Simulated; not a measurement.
BaO built on the rocksalt prototype, relaxed with r2SCAN in a plane-wave code. The symmetry is Fm-3m (No. 225, cubic); a = 5.544 Å in the conventional setting, 21.30 Å³ an atom. Ba has 6 O at 2.77 Å; O has 6 Ba at 2.77 Å.

The axes x, y and z are those of this cell:
```xyz
2
Lattice="0.0000 2.7719 2.7719 2.7719 0.0000 2.7719 2.7719 2.7719 0.0000" Properties=species:S:1:pos:R:3 pbc="T T T"
Ba    0.0000    0.0000    0.0000
O     2.7719    2.7719    2.7719
```

Unstrained: PBE gives a direct gap of 2.050 eV at X. r2SCAN gives a direct gap of 2.376 eV at X. HSE06 gives a direct gap of 3.322 eV at X. Meshes: PBE 8×8×8, r2SCAN 8×8×8, HSE06 6×6×6. Strains are changes of length per length, and xy shears are angles. After each strain the atoms were relaxed again with r2SCAN within the symmetry that the strain leaves, so tilts or polar shifts that break it weren't tested; points keep the names that they have in the unstrained zone. Calculated for a static, non-magnetic cell.

**Question.** One strain changed the r2SCAN stress by xx +5.28, yy +5.28, zz +5.28 GPa (compression positive) and the gap by -0.219 eV (PBE), -0.221 eV (r2SCAN), -0.224 eV (HSE06). Which kind of strain was it, and roughly how large?

**Answer.** Isotropic -2.0 % on every length. The pattern of the stress gives the kind; the size needs the stiffness, so it is an estimate.

**Question.** One strain changed the r2SCAN stress by xx -2.79, yy -2.79, zz -2.79, xy -1.01, xz -1.01, yz -1.01 GPa (compression positive) and the gap by +0.118 eV (PBE), +0.120 eV (r2SCAN), +0.118 eV (HSE06). Which kind of strain was it, and roughly how large?

**Answer.** Uniaxial +4.0 % along [111], other directions held. The pattern of the stress gives the kind; the size needs the stiffness, so it is an estimate.

**Question.** Apply uniaxial +1.0 % along x, other directions held. How far does the gap move, against the unstrained cell?

**Answer.** PBE: the gap goes from 2.050 to 2.053 eV (+0.003 eV). r2SCAN: the gap goes from 2.376 to 2.378 eV (+0.002 eV). HSE06: the gap goes from 3.322 to 3.326 eV (+0.004 eV). The r2SCAN energy rises by 0.8 meV an atom.

**Question.** One strain changed the r2SCAN stress by xx -0.01, yy -0.01, zz -0.12, xy +1.74 GPa (compression positive) and the gap by -0.005 eV (PBE), -0.005 eV (r2SCAN), -0.006 eV (HSE06). Which kind of strain was it, and roughly how large?

**Answer.** Xy shear, engineering strain (angle) -5.0 %. The pattern of the stress gives the kind; the size needs the stiffness, so it is an estimate.

**Question.** Apply epitaxial -2.5 % in the xy plane, free normal strain +1.95 %. How far does the gap move, against the unstrained cell?

**Answer.** PBE: the gap goes from 2.050 to 1.810 eV (-0.240 eV). r2SCAN: the gap goes from 2.376 to 2.129 eV (-0.247 eV). HSE06: the gap goes from 3.322 to 3.084 eV (-0.238 eV). The r2SCAN energy rises by 13.4 meV an atom.

Spin-orbit coupling is left out.

The meshes of the hybrids are coarse, so their gaps aren't converged to the digits shown.

Wall time of the runs with 2 atoms in the input: PBE single point (6 runs), 0.81 to 2.1 s each; r2SCAN single point (6 runs), 1.7 to 3.8 s each; HSE06 single point (6 runs), 43 to 77 s each. They ran on 2 threads (processor not recorded). Launch command: `dft run input.yaml --threads 2 --pin off --max-ram 2211MiB --backend cpu --events-out ev --progress --plain --runs-dir out`. This isn't a like-for-like benchmark. The program was a development build.
